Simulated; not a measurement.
All numbers below come from DFT PBE, scalar-relativistic, plane waves, PAW. All cells share a 420 eV cutoff and Γ-centred k meshes spaced about 0.3 Å⁻¹ or finer (0.25 for metals, 2π included). No spin polarisation.

These are static total energies at zero pressure.

Compare these two cells of Li2Ge2N3, each relaxed at this level.

A.

```cif
data_structure
_symmetry_space_group_name_H-M 'P3'
_symmetry_Int_Tables_number 143
_cell_length_a 5.3602
_cell_length_b 5.3602
_cell_length_c 6.7178
_cell_angle_alpha 90.000
_cell_angle_beta 90.000
_cell_angle_gamma 120.000
_cell_volume 167.16
loop_
_atom_site_label
_atom_site_type_symbol
_atom_site_symmetry_multiplicity
_atom_site_Wyckoff_symbol
_atom_site_fract_x
_atom_site_fract_y
_atom_site_fract_z
_atom_site_occupancy
Li1 Li 1 b 0.33333 0.66667 0.20258 1
Li2 Li 1 b 0.33333 0.66667 0.51773 1
Ge1 Ge 1 c 0.66667 0.33333 0.30755 1
Ge2 Ge 1 a 0.00000 0.00000 0.39889 1
N1 N 3 d 0.33350 0.33877 0.36057 1
```

B.

```cif
data_structure
_symmetry_space_group_name_H-M 'C2/m'
_symmetry_Int_Tables_number 12
_cell_length_a 10.3108
_cell_length_b 3.0950
_cell_length_c 5.3658
_cell_angle_alpha 90.000
_cell_angle_beta 108.474
_cell_angle_gamma 90.000
_cell_volume 162.41
loop_
_atom_site_label
_atom_site_type_symbol
_atom_site_symmetry_multiplicity
_atom_site_Wyckoff_symbol
_atom_site_fract_x
_atom_site_fract_y
_atom_site_fract_z
_atom_site_occupancy
Li1 Li 4 i 0.11846 0.50000 0.37880 1
Ge1 Ge 4 i 0.35347 0.50000 0.18502 1
N1 N 2 c 0.00000 0.00000 0.50000 1
N2 N 4 i 0.25604 0.50000 0.78928 1
```

Task: Which would you expect to be lower, and how large is the difference?

Result: They are level within the accuracy (under 1 meV/atom apart). A has space group P3 (No. 143), 23.9 Å³/atom and no gap on its mesh; B has space group C2/m (No. 12), 11.6 Å³/atom and no gap. Counting N atoms around Ge and Li (those within 1.25 times the shortest such distance or 1.15 times the sum of covalent radii, 1.27 where that leaves under three), A has Li 3, Ge 3 and B has Li 5, Ge 4. In A, around Li on its first site lie 3 N at 2.05 Å and 1 Li at 2.12 Å; Ge on its first site has 3 N at 1.84 Å; N has 2 Ge at 1.82–1.84 Å and 2 Li at 2.05 Å; 2 more sites not described. In B, around Li lie 3 N at 2.19–2.21 Å and 2 N at 2.37 Å; Ge has 4 N at 1.88–2.04 Å; around N on a site of symmetry 2/m lie 2 Ge at 1.88 Å and 4 Li at 2.19 Å; 1 more site not described. Both come from trial cells of a structure search, whose lowest cell (Imm2, 11.9 Å³/atom) lies 76 meV/atom below the lower of the two.

The k mesh leaves some 4 meV/atom of noise in the energy of each metallic cell. No dispersion correction is applied, so the spacing and binding between layers, chains or molecules are poorly described (P3), and this can change margins and order among such cells. In P3, C2/m an odd number of electrons in the primitive cell allows no gap without spin; a larger cell or a magnetic state could open one. With atoms moved at random, B (by 48 meV/atom) fell into a lower structure. A had no clear such test and can be a saddle point. Some candidate types were left out of the draw beforehand, so a known form may be missing.

Time and hardware: 3 of the runs behind this (PBE cell relaxation; inputs of 7 atoms) took 46 s to 3.1 min of wall time each, on one thread of Arm Neoverse V2. Launch command: `dft run input.yaml --threads 1 --pin off --max-ram 2560MiB --backend cpu --events-out ev --progress --plain --runs-dir out`. The hosts were shared, and the program was a development build.
